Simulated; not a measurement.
Structure: CaCl2 (3R-MoS2 type), at its r2SCAN+rVV10 minimum. The symmetry is R3m (No. 160, trigonal); a = 3.884 Å, c = 18.645 Å in the conventional setting, 27.06 Å³ an atom. Around Ca lie 6 Cl at 2.76 Å; around Cl lie 3 Ca at 2.76 Å.

```cif
data_structure
_symmetry_space_group_name_H-M 'R3m:H'
_symmetry_Int_Tables_number 160
_cell_length_a 3.8838
_cell_length_b 3.8838
_cell_length_c 18.6447
_cell_angle_alpha 90.000
_cell_angle_beta 90.000
_cell_angle_gamma 120.000
_cell_volume 243.55
loop_
_atom_site_label
_atom_site_type_symbol
_atom_site_symmetry_multiplicity
_atom_site_Wyckoff_symbol
_atom_site_fract_x
_atom_site_fract_y
_atom_site_fract_z
_atom_site_occupancy
Ca1 Ca 3 a 0.66667 0.33333 0.33328 1
Cl1 Cl 3 a 0.33333 0.66667 0.24692 1
Cl2 Cl 3 a 0.66667 0.33333 0.08646 1
```

3 runs of a PAW code on this cell differ in the functional (and in the settings that go with it). Levels are in eV from each run's valence top; v1 is the last filled band, c1 the first empty one.

Run A, mean stress +1.4 GPa (compression positive):
```
point     v2     v1    c1    c2
    Γ  -0.81   0.00  4.81  5.79
    T  -0.71  -0.71  5.59  5.60
   H₂  -1.38  -0.50  4.77  6.27
    L  -1.03  -0.33  4.34  6.66
```

Run B, mean stress +1.0 GPa (compression positive):
```
point     v2     v1    c1    c2
    Γ  -0.84   0.00  6.78  8.25
    T  -0.73  -0.73  7.58  8.02
   H₂  -1.48  -0.53  7.00  8.80
    L  -1.10  -0.35  6.49  9.08
```

Run C, mean stress +0.7 GPa (compression positive):
```
point     v2     v1    c1    c2
    Γ  -0.84   0.00  5.38  6.40
    T  -0.73  -0.73  6.11  6.21
   H₂  -1.42  -0.50  5.23  6.86
    L  -1.07  -0.33  4.79  7.29
```

**Question.** Match the runs to PBE, r2SCAN, PBE0.

**Answer.** A is PBE, B is PBE0, C is r2SCAN. In order of the gap: PBE 4.32, r2SCAN 4.77, PBE0 6.47 eV.

The calculation is spin-unpolarised, and the structure need not be a phase that has been made.

The stress of a hybrid is loosely converged in these runs.

Run times: 5 timed runs behind this (inputs of 3 atoms) took 12 s to 6.6 min of wall time each (median 56 s), on 2 threads of Arm Neoverse N1. Of these: PBE band structure, 12 s; r2SCAN single point, 23 s; r2SCAN+rVV10 relaxation, 2.2 min; PBE0 single point, 6.6 min. Launch command: `dft run input.yaml --threads 2 --pin off --max-ram 2211MiB --backend cpu --events-out ev --progress --plain --runs-dir out`. This isn't a like-for-like benchmark. The hosts were shared with other jobs. The program was a development build.
